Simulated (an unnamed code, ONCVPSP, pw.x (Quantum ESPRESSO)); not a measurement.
## From atom to crystal: ONCV potential for phosphorus (P)

```
Element                 : P (Z = 15)
Generator               : ONCVPSP 4.0.1.1 (patched build)
Type                    : optimised norm-conserving Vanderbilt (ONCV)
Functional              : PBE
Relativity              : scalar-relativistic
Frozen core             : [Ne]
Valence charge          : 5
Reference configuration : 3s2 3p3
Partial waves           : 3s: rc 1.50 bohr, ncon 4, nbas 8, qcut 4.3 1/bohr, 1 projector; 3p: rc 1.65 bohr, ncon 4, nbas 8, qcut 4.4 1/bohr, 1 projector; d scattering state at 0.04 Ha: rc 1.40 bohr, ncon 4, nbas 9, qcut 8.2 1/bohr, 2 projectors, debl 0.5 Ha
Local potential         : polynomial inside 1.10 bohr (lpopt 5, dvloc0 0 Ha)
Core correction         : polynomial model core, fcfact 0.75
```

Atomic tests: cutoffs needed: 10 Ha and 44 Ha (the cutoffs (Ha) at which the residual kinetic energy of the hardest occupied pseudo-wave falls to 1 and 0.1 mHa per electron); ghost test: ghosts flagged at negative energy: s at -16.1 eV; no localised positive-energy state flagged; a true bound ghost makes a file unfit for plane-wave use; configuration tests: 4 of 4 tests not solved or not reliable.

Crystal test: bcc P in pw.x 7.5, no spin, 15³ k-points, Fermi–Dirac smearing 0.01 Ry, cutoffs 105/420 Ry. The reference is all-electron LAPW (unnamed code) with the same functional, mesh and smearing; V0 and B0 come from Birch–Murnaghan fits to the pressures at five volumes. Errors are pseudo minus all-electron; Δ is the rms difference of the E(V) curves that follow from these fits, minima aligned, over ±6 % about the mean V0. Mesh and smearing are coarse, so the numbers serve the comparison and aren't converged zero-temperature values; the lattice is a test structure that the element need not adopt.

All-electron: a0 = 3.052 Å (V0 = 14.22 Å³/atom), B0 = 95.6 GPa.

**Question.** How far does the potential miss the all-electron equation of state?

**Answer.** mean pressure error (GPa): -3.17; a0 (Å): 3.017; a0 error (%): -1.16; B0 error (%): +3.1; Δ (meV/atom): 10.3. This is a poor potential for the solid. Note: ghosts flagged at negative energy: s at -16.1 eV; no localised positive-energy state flagged. A true bound ghost makes a file unfit for plane-wave use. Atomic configuration tests: 4 of 4 tests not solved or not reliable.

```
V (Å³/atom)  P all-electron (GPa)  P pseudo (GPa)
     13.593                  4.70            1.02
     13.950                  1.90           -1.50
     14.308                 -0.58           -3.74
     14.666                 -2.78           -5.70
     15.023                 -4.74           -7.41
```

**Question.** At the middle volume, how do free energy and pressure move when the wave cutoff is lowered (ecutrho kept at four times it)?

**Answer.**

```json
{"cutoff (Ry)": "47", "shift of F (meV/atom)": "+1226.7", "shift of P (GPa)": "-36.80"}
{"cutoff (Ry)": "63", "shift of F (meV/atom)": "+250.9", "shift of P (GPa)": "-11.81"}
{"cutoff (Ry)": "84", "shift of F (meV/atom)": "+29.8", "shift of P (GPa)": "-1.28"}
```

Input at the middle volume:

```
&control
  calculation='scf', prefix='x', pseudo_dir='./', outdir='./tmp', tstress=.true., disk_io='none'
/
&system
  ibrav=0, nat=1, ntyp=1, ecutwfc=105, ecutrho=420, nbnd=9,
  occupations='smearing', smearing='fd', degauss=0.01
/
&electrons
  conv_thr=1e-09, mixing_beta=0.4, electron_maxstep=70
/
ATOMIC_SPECIES
P 1.0 P.UPF
CELL_PARAMETERS angstrom
  -1.52934798 1.52934798 1.52934798
  1.52934798 -1.52934798 1.52934798
  1.52934798 1.52934798 -1.52934798
ATOMIC_POSITIONS crystal
P 0.0000 0.0000 0.0000
K_POINTS automatic
15 15 15 0 0 0
```

```bash
pw.x < P.scf.in > P.scf.out
```

Lines of the output:

```
Message from routine setup:
     using ibrav=0 with symmetry is DISCOURAGED, use correct ibrav instead
     lattice parameter (alat)  =       5.0057  a.u.
     unit-cell volume          =      96.5552 (a.u.)^3
     number of electrons       =         5.00
     number of Kohn-Sham states=            9
     kinetic-energy cutoff     =     105.0000  Ry
     charge density cutoff     =     420.0000  Ry
     scf convergence threshold =      1.0E-09
     Exchange-correlation= PBE
     number of k points=   120  Fermi-Dirac smearing, width (Ry)=  0.0100
     iteration #  1     ecut=   105.00 Ry     beta= 0.40
     total energy              =     -16.19233503 Ry
     estimated scf accuracy    <       6.17078584 Ry
     iteration #  2     ecut=   105.00 Ry     beta= 0.40
     total energy              =     -18.49288366 Ry
     estimated scf accuracy    <       1.27111576 Ry
     iteration #  3     ecut=   105.00 Ry     beta= 0.40
     total energy              =     -18.15181006 Ry
     estimated scf accuracy    <       0.62002334 Ry
     iteration #  4     ecut=   105.00 Ry     beta= 0.40
     total energy              =     -18.07936095 Ry
     estimated scf accuracy    <       0.65964877 Ry
     iteration #  5     ecut=   105.00 Ry     beta= 0.40
     total energy              =     -18.24073083 Ry
     estimated scf accuracy    <       0.32649617 Ry
     iteration #  6     ecut=   105.00 Ry     beta= 0.40
     total energy              =     -18.17159361 Ry
     estimated scf accuracy    <       0.26449895 Ry
     iteration #  7     ecut=   105.00 Ry     beta= 0.40
     total energy              =     -18.19809135 Ry
     estimated scf accuracy    <       0.43202563 Ry
     iteration #  8     ecut=   105.00 Ry     beta= 0.40
     total energy              =     -18.21718694 Ry
     estimated scf accuracy    <       0.00133836 Ry
     [... 4 iterations left out ...]
     iteration # 13     ecut=   105.00 Ry     beta= 0.40
     total energy              =     -18.21744607 Ry
     estimated scf accuracy    <       0.00253062 Ry
     iteration # 14     ecut=   105.00 Ry     beta= 0.40
     total energy              =     -18.21710075 Ry
     estimated scf accuracy    <       0.00221078 Ry
     iteration # 15     ecut=   105.00 Ry     beta= 0.40
     total energy              =     -18.21729411 Ry
     estimated scf accuracy    <       0.00025884 Ry
     iteration # 16     ecut=   105.00 Ry     beta= 0.40
     total energy              =     -18.21731188 Ry
     estimated scf accuracy    <       0.00000301 Ry
     iteration # 17     ecut=   105.00 Ry     beta= 0.40
     total energy              =     -18.21731213 Ry
     estimated scf accuracy    <       0.00000016 Ry
     iteration # 18     ecut=   105.00 Ry     beta= 0.40
     total energy              =     -18.21731213 Ry
     estimated scf accuracy    <       0.00000006 Ry
     iteration # 19     ecut=   105.00 Ry     beta= 0.40
     total energy              =     -18.21731213 Ry
     estimated scf accuracy    <       0.00000003 Ry
     iteration # 20     ecut=   105.00 Ry     beta= 0.40
     the Fermi energy is    10.8693 ev
!    total energy              =     -18.21731213 Ry
     estimated scf accuracy    <          2.2E-12 Ry
     smearing contrib. (-TS)   =      -0.01155765 Ry
     The total energy is F=E-TS. E is the sum of the following terms:
     one-electron contribution =       6.12122858 Ry
     hartree contribution      =       0.43912035 Ry
     xc contribution           =      -9.02574027 Ry
     ewald contribution        =     -15.74036315 Ry
     convergence has been achieved in  20 iterations
          total   stress  (Ry/bohr**3)                   (kbar)     P=      -37.35
     Message from routine punch:
     Nothing written, as per user request (disk_io='none')
```

The run at the middle volume (120 k-points, 20 iterations) took about 90 s on one core of a shared host (Neoverse-N1, 64 threads, 498 GiB, load 19).
